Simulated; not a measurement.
These are results of an electronic-structure code, DFT PBE, scalar-relativistic, plane waves, PAW, not measurements. The screen uses 420 eV, coarse Γ-centred meshes (up to 0.6 Å⁻¹ on the start cell), Gaussian smearing of 0.2 eV, tolerances of 0.08 eV/Å and 0.8 GPa and 16 steps at most, with the symmetry of each start kept. No spin polarisation. Energies are free energies per atom, good to about 0.1 eV/atom between metallic cells, end volumes are rough, and groups of ends are read at 0.1 Å.

Two trial cells of Si₆As, not yet relaxed:

A.

```yaml
crystal:
  lattice:
    - [0.00000, 4.06364, 4.06364]
    - [4.06364, 0.00000, 4.06364]
    - [4.06364, 4.06364, 0.00000]
  atoms:
    - { symbol: Si, position: [0.35975, 0.64025, 0.64025] }
    - { symbol: Si, position: [0.64025, 0.35975, 0.35975] }
    - { symbol: Si, position: [0.64025, 0.35975, 0.64025] }
    - { symbol: Si, position: [0.35975, 0.64025, 0.35975] }
    - { symbol: Si, position: [0.64025, 0.64025, 0.35975] }
    - { symbol: Si, position: [0.35975, 0.35975, 0.64025] }
    - { symbol: As, position: [0.00000, 0.00000, 0.00000] }
```

B.

```yaml
crystal:
  lattice:
    - [0.00000, 4.05424, 4.05424]
    - [4.05424, 0.00000, 4.05424]
    - [4.05424, 4.05424, 0.00000]
  atoms:
    - { symbol: Si, position: [0.29850, 0.70150, 0.70150] }
    - { symbol: Si, position: [0.70150, 0.29850, 0.29850] }
    - { symbol: Si, position: [0.70150, 0.29850, 0.70150] }
    - { symbol: Si, position: [0.29850, 0.70150, 0.29850] }
    - { symbol: Si, position: [0.70150, 0.70150, 0.29850] }
    - { symbol: Si, position: [0.29850, 0.29850, 0.70150] }
    - { symbol: As, position: [0.50000, 0.50000, 0.50000] }
```

**Question.** Which is lower as given, and which after relaxing?

**Answer.** As given, B is lower by 2.91 eV/atom. Relaxed, both fall into the same structure. A goes from Fm-3m at 19.2 Å³/atom to Fm-3m at 25.1 Å³/atom and gains 10.64 eV/atom. B goes from Fm-3m at 19.0 Å³/atom to Fm-3m at 25.2 Å³/atom and gains 7.73 eV/atom. The closest pair in A goes from Si–Si at 1.61 Å to Si–Si at 2.48 Å. The closest pair in B goes from Si–As at 1.63 Å to Si–Si at 2.48 Å. At the end, in A: Si is surrounded by 4 Si at 2.48 Å and 1 As at 2.69 Å; around As lie 6 Si at 2.69 Å. The lowest end among all the guesses of this search lies 0.65 eV/atom under the better of the two.

Of two of the runs behind this (PBE cell relaxation; inputs of 7 atoms), the shorter took 44 s of wall time and the longer 50 s, on one thread of Intel Xeon at 2.5 GHz (Skylake/Cascade Lake). Launch command: `dft run input.yaml --threads 1 --pin off --max-ram 2560MiB --backend cpu --events-out ev --progress --plain --runs-dir out`. The hosts were shared with other jobs. The program was a development build.
